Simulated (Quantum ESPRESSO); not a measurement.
Runs of Quantum ESPRESSO 7.5 on Ni2C. The cell holds a slab with vacuum, 6 atoms: a = 2.492 Å, b = 2.492 Å, c = 22.102 Å, α = 90.00°, β = 90.00°, γ = 120.00°. The cell was built by a generator and needn't be a form met in nature.

```csv
level,potentials or basis,cutoff (eV),form of the LDA correlation,gap on the mesh (eV),moment (μB),largest force (eV/Å)
optB86b-vdW,SSSP 1.3 efficiency PBE,748,-,none,2.83,0.40
LDA,PseudoDojo 0.4.1 SR LDA standard,1333,PW92,none,(b),0.77
PBE,SSSP 1.3 efficiency PBE,748,-,none,2.89,0.31
rev-vdW-DF2,SSSP 1.3 efficiency PBE,748,-,none,2.81,0.38
PBE+D3(BJ),SSSP 1.3 efficiency PBE,748,-,none,2.89,(a)
```

Alike in all rows: task single point; spin collinear, ferromagnetic start; cell as given; k mesh 10 × 10 × 1; smearing cold 0.15 eV.

Task: Estimate the missing entries.

Result: (a) 0.29; (b) 2.67.

Caveats: the potentials were made for another functional, which shifts forces and pressure (some runs).

A k mesh can miss the band edges.

A gap of «none» marks a metal or a gap under the smearing width.

Not every run made on this cell is shown here.

Wall time of the runs with 6 atoms in the input: LDA single point, 6.3 min; PBE+D3(BJ) single point, 8.3 min; PBE single point, 8.8 min; optB86b-vdW single point, 9 min; rev-vdW-DF2 single point, 9.1 min. They ran on one thread of Intel Xeon 6975P-C (Granite Rapids). Each time covers all that its run computed. The hosts were shared, so the times are rough.
